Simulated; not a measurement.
CaHCl, a known structure type with other elements, at an estimated volume

```
CELL_PARAMETERS angstrom
4.11311 0.00000 0.00000
0.00000 4.11311 0.00000
0.00000 0.00000 6.72020
ATOMIC_POSITIONS crystal
Ca 0.00000 0.50000 0.21500
Ca 0.50000 0.00000 0.78500
H 0.00000 0.00000 0.00000
H 0.50000 0.50000 0.00000
Cl 0.00000 0.50000 0.65000
Cl 0.50000 0.00000 0.35000
```

Method: PBE, no spin polarisation; PAW, plane waves to 420 eV, 6×6×4 Γ-centred mesh, fermi-dirac occupations (width 0.1 eV), atoms fixed.

Question: Describe some of the short contacts.

Answer: Ca–H at 2.51 Å: least valence density 0.12 e/Å³ and ELF 0.11 there, a closed-shell (ionic or weak) contact. H–H at 2.91 Å: least valence density 0.06 e/Å³ and ELF 0.12 there, a closed-shell (ionic or weak) contact. Ca–Cl at 2.92 Å: least valence density 0.13 e/Å³ and ELF 0.06 there, a closed-shell (ionic or weak) contact. Both are smooth PAW fields, read partly inside the augmentation spheres.

Question: Metal or insulator? Give the gap.

Answer: The gap is 3.22 eV, direct at the points sampled. A semilocal functional usually gives too small a gap.

Question: How is the charge shared?

Answer: Bader charges in e: Ca +1.55, H -0.71, Cl -0.84. In the mean Ca gives up most and Cl takes most.

Question: Is the cell too large or too small?

Answer: The pressure is -4.2 GPa (compression positive), so with the atoms held at these fractions the cell would first shrink. The principal stresses -4.8, -4.8, -2.9 GPa differ, so its shape would change too.

Question: Where is the largest force?

Answer: The largest is on Ca2 (and as large on other atoms): 0.77 eV/Å, components (0.00, 0.00, 0.77). It makes 55° with the line to a nearest neighbour, H3 at 2.51 Å.

Origin: a known structure type with other elements, at an estimated volume, so it need not be a known compound.

Cost: the run behind this (6 atoms in its input) took 30 s of wall time on one thread (processor not recorded). The program was a development build.
